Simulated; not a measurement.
The calculation used DFT PBE, scalar-relativistic, plane waves, PAW, and for the lanthanide a 4f-in-core norm-conserving potential. Settings: cutoff 630 eV, Γ-centred meshes spaced at most about 0.3 Å⁻¹, and about 0.25 Å⁻¹ or finer for metals (2π included), Gaussian smearing. No spin polarisation in the final relaxations.

All energies are static (0 K, no zero-point motion). All come from trial cells, and lower structures may exist.

Question: Which of these relaxed structures of Dy3I2 is the lowest in energy?
A.

```cif
data_structure
_symmetry_space_group_name_H-M 'R32:H'
_symmetry_Int_Tables_number 155
_cell_length_a 6.3682
_cell_length_b 6.3682
_cell_length_c 14.0217
_cell_angle_alpha 90.000
_cell_angle_beta 90.000
_cell_angle_gamma 120.000
_cell_volume 492.45
loop_
_atom_site_label
_atom_site_type_symbol
_atom_site_symmetry_multiplicity
_atom_site_Wyckoff_symbol
_atom_site_fract_x
_atom_site_fract_y
_atom_site_fract_z
_atom_site_occupancy
Dy1 Dy 9 e 0.33333 0.32238 0.16667 1
I1 I 6 c 0.33333 0.66667 0.00290 1
```

B.

```cif
data_structure
_symmetry_space_group_name_H-M 'P4/mmm'
_symmetry_Int_Tables_number 123
_cell_length_a 4.1525
_cell_length_b 4.1525
_cell_length_c 10.0143
_cell_angle_alpha 90.000
_cell_angle_beta 90.000
_cell_angle_gamma 90.000
_cell_volume 172.68
loop_
_atom_site_label
_atom_site_type_symbol
_atom_site_symmetry_multiplicity
_atom_site_Wyckoff_symbol
_atom_site_fract_x
_atom_site_fract_y
_atom_site_fract_z
_atom_site_occupancy
Dy1 Dy 2 h 0.50000 0.50000 0.66783 1
Dy2 Dy 1 c 0.50000 0.50000 0.00000 1
I1 I 1 b 0.00000 0.00000 0.50000 1
I2 I 1 a 0.00000 0.00000 0.00000 1
```

C.

```cif
data_structure
_symmetry_space_group_name_H-M 'P6/mmm'
_symmetry_Int_Tables_number 191
_cell_length_a 5.7248
_cell_length_b 5.7248
_cell_length_c 9.1428
_cell_angle_alpha 90.000
_cell_angle_beta 90.000
_cell_angle_gamma 120.000
_cell_volume 259.50
loop_
_atom_site_label
_atom_site_type_symbol
_atom_site_symmetry_multiplicity
_atom_site_Wyckoff_symbol
_atom_site_fract_x
_atom_site_fract_y
_atom_site_fract_z
_atom_site_occupancy
Dy1 Dy 2 e 0.00000 0.00000 0.34186 1
Dy2 Dy 1 a 0.00000 0.00000 0.00000 1
I1 I 2 c 0.33333 0.66667 0.00000 1
```

Answer: A. It has space group R32 (No. 155); the next, B, with space group P4/mmm (No. 123), lies 0.35 eV/atom higher. Counting I atoms around Dy (those within 1.25 times the shortest such distance or 1.15 times the sum of covalent radii, 1.27 where that leaves under three), the lowest and the next both have Dy 4.

Spin–orbit coupling, which can matter for I, is left out. In R32, P4/mmm, P6/mmm an odd number of valence electrons (the lanthanide is held trivalent, its 4f shell in the core) allows no gap without spin; another valence of the lanthanide, a larger cell or a magnetic state could open one. A magnetic state wasn't ruled out in cells without spin, among them R32, P4/mmm, P6/mmm. Cells relaxed within their symmetry can be saddle points. Some structure types and database cells were kept out of the candidates from the start, so a known form may be missing.

The lanthanide is trivalent by construction, without f bands, f moments or other valences.

Timing: 3 of the runs behind this (PBE cell relaxation; inputs of 5 atoms) took 4.9 to 13 min of wall time each, on one thread of Intel Xeon at 2.5 GHz (Skylake/Cascade Lake). Launch command: `dft run input.yaml --threads 1 --pin off --max-ram 2560MiB --backend cpu --events-out ev --progress --plain --runs-dir out`. The hosts were shared, and the program was a development build.
